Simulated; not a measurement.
**Relaxing cobalt (diamond)**

Level of theory: DFT, BLYP, plane waves (420 eV) with PAW, scalar-relativistic. (PAW data from PBE, frozen cores regenerated.)

k-point mesh 11×11×11, Fermi-Dirac smearing 0.1 eV, no spin polarisation. Cell and atoms relax.

Starting structure:

```
Co
1.0
     0.00000    2.46343    2.46343
     2.46343    0.00000    2.46343
     2.46343    2.46343    0.00000
Co
2
Direct
  0.12500 0.12500 0.12500
  0.87500 0.87500 0.87500
```

Task: What cell does the relaxation end in?

Result: Fd-3m with a = 5.003 Å; 15.65 Å³ per atom against 14.95 at the start (4.7 %).

Task: How much energy does the relaxation gain?

Result: 12.2 meV per atom.

Path of the relaxation (the plane waves are chosen anew near the end, which can shift the energy a little):

| step | E − E(final) (meV/atom) | V (Å³/atom) | P (GPa) | max force (eV/Å) |
| --- | --- | --- | --- | --- |
| 0 | 12.23 | 14.949 | 5.82 | 0.000 |
| 1 | 2.78 | 15.334 | 2.40 | 0.000 |
| 2 | 0.82 | 15.615 | 0.16 | 0.000 |
| 3 | 0.82 | 15.635 | 0.01 | 0.000 |
| 4 | 0.02 | 15.635 | 0.13 | 0.000 |
| 5 | 0.02 | 15.652 | 0.00 | 0.000 |
| 6 | 0.00 | 15.652 | 0.00 | 0.000 |

Spin polarisation is off here; a magnetic state may lie lower.

Timing: the BLYP relaxation behind this (2 atoms in its input) needed 3.7 s of wall time on 2 threads of Intel Xeon 6975P-C (Granite Rapids). Command: `dft run input.yaml --threads 2 --pin off --max-ram 5120MiB --backend cpu --events-out ev --progress --plain --runs-dir out`. The host was shared, so the time is rough. The program was a development build.
